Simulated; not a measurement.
The calculation used an electronic-structure code, DFT PBE, scalar-relativistic, plane waves, PAW. All cells share a 420 eV cutoff and Γ-centred k meshes spaced at most about 0.3 Å⁻¹ (about 0.25 or finer for metals, 2π included). No spin polarisation.

Each guess is relaxed in cell and atoms at zero pressure, on a coarse mesh first where it starts far from rest and then on a converged one. The steps can't lower the symmetry of the start, but it can rise. Energies are static (0 K, no zero-point motion).

Two unrelaxed guesses for HfSc2N2:

A.

```cif
data_structure
_symmetry_space_group_name_H-M 'I4/mmm'
_symmetry_Int_Tables_number 139
_cell_length_a 5.9843
_cell_length_b 5.9843
_cell_length_c 5.2212
_cell_angle_alpha 90.000
_cell_angle_beta 90.000
_cell_angle_gamma 90.000
_cell_volume 186.98
loop_
_atom_site_label
_atom_site_type_symbol
_atom_site_symmetry_multiplicity
_atom_site_Wyckoff_symbol
_atom_site_fract_x
_atom_site_fract_y
_atom_site_fract_z
_atom_site_occupancy
Hf1 Hf 2 b 0.00000 0.00000 0.50000 1
Sc1 Sc 4 d 0.50000 0.00000 0.25000 1
N1 N 4 e 0.00000 0.00000 0.16979 1
```

B.

```cif
data_structure
_symmetry_space_group_name_H-M 'P6/mmm'
_symmetry_Int_Tables_number 191
_cell_length_a 4.1075
_cell_length_b 4.1075
_cell_length_c 5.8709
_cell_angle_alpha 90.000
_cell_angle_beta 90.000
_cell_angle_gamma 120.000
_cell_volume 85.78
loop_
_atom_site_label
_atom_site_type_symbol
_atom_site_symmetry_multiplicity
_atom_site_Wyckoff_symbol
_atom_site_fract_x
_atom_site_fract_y
_atom_site_fract_z
_atom_site_occupancy
Hf1 Hf 1 b 0.00000 0.00000 0.50000 1
Sc1 Sc 2 d 0.33333 0.66667 0.50000 1
N1 N 2 e 0.00000 0.00000 0.18591 1
```

Task: Where do they end, and which end is lower?

Result: A ends lower, by 0.38 eV/atom. A: I4/mmm at 18.7 Å³/atom → I4/mmm at 15.7 Å³/atom; B: P6/mmm at 17.2 Å³/atom → P6/mmm at 26.8 Å³/atom. Counting N atoms around Hf and Sc (those within 1.25 times the shortest such distance or 1.15 times the sum of covalent radii; a plus sign parts nearer from farther groups; the shortest distance is added where it is long for a bond), the end of A has Hf 2, Sc 4+4 and the end of B has Hf 2, Sc 6+6 from 3.7 Å. The end of A and the end of B both hold N–N pairs. End of A. Conventional cell: a = 5.305 Å, c = 5.577 Å. Hf is surrounded by 2 N at 2.10 Å and 8 Sc at 3.00 Å; around Sc lie 4 N at 2.74 Å, 2 Sc at 2.79 Å, 4 Hf at 3.00 Å and 4 N at 3.37 Å; N has 1 N at 1.38 Å, 1 Hf at 2.10 Å and 4 Sc at 2.74 Å. End of B. Conventional cell: a = 5.362 Å, c = 5.380 Å. Hf has 2 N at 2.09 Å and 6 Sc at 3.10 Å; Sc is surrounded by 3 Sc at 3.10 Å, 3 Hf at 3.10 Å and 6 N at 3.73 Å; N is surrounded by 1 N at 1.20 Å, 1 Hf at 2.09 Å, 1 Hf at 3.29 Å and 6 Sc at 3.73 Å.

Ends held by symmetry can be saddle points. Neither end is the lowest form computed: that has space group P-3m1 (No. 164) and lies 0.84 eV/atom below the better end. Even the lowest of the cells shown lies +0.12 eV/atom against the elements. Spin–orbit coupling, which can matter for Hf, is left out. Some candidate types were left out of the draw beforehand, so a known form may be missing.
